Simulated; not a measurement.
## Ta₂O₅ and its competing phases

These are results of DFT PBE, scalar-relativistic, plane waves, PAW, not measurements. Settings: cutoff 420 eV, Γ-centred meshes spaced at most about 0.3 Å⁻¹ (2π included), Gaussian smearing. No spin polarisation.

Energies over the elements count from the elements' standard structures at the same level (O₂ as a molecule), with no fitted energy shifts.

All energies are static (0 K, no zero-point motion). Spin–orbit coupling, which can matter for Ta, is left out.

The competitors are the elements and 7 reference phases of this chemical system (from databases or known types: Ta2O3, Ta2O5, Ta4O, Ta6O, TaO, TaO2, TaO3), relaxed at the same level; some compounds that the Crystallography Open Database lists (Ta2O, Ta3O8) aren't among them, so the margin is a lower bound.

The candidate was reached from: a relaxed cell, shaken at random and relaxed again.

Space group Amm2 (No. 38). a = 3.665 Å, b = 12.403 Å, c = 5.768 Å, α = 90.00°, β = 90.00°, γ = 90.00°
```tsv
atom	site	symmetry	x	y	z
Ta	4e	m..	0.5000	0.8494	0.4911
O	4d	m..	0.0000	0.8637	0.5952
O	2b	mm2	0.5000	0.0000	0.4089
O	4e	m..	0.5000	0.7185	0.7102
```

Question: Where does it stand against these competitors?

Answer: Not the lowest form: another structure of the same formula lies lower. Its formation energy is -2.776 eV/atom. The lowest competing phase at this composition is this:

```csv
phase,space group,source,share of atoms,ΔE_f (eV/atom)
Ta2O5,Pmmn (No. 59),Materials Project,1.0000,-2.838
```

The candidate lies 62 meV/atom above this phase. Its margin to the true hull is at least that. The candidate matches no cell in the subsets of the Crystallography Open Database and the Materials Project at hand. It is metastable at best. Checks: phonons real on a 2×1×1 q mesh, imaginary between its points (to 66i cm⁻¹, which can come from the interpolation). The Crystallography Open Database lists this formula in another space group (No. 5, 15, 47, 49).
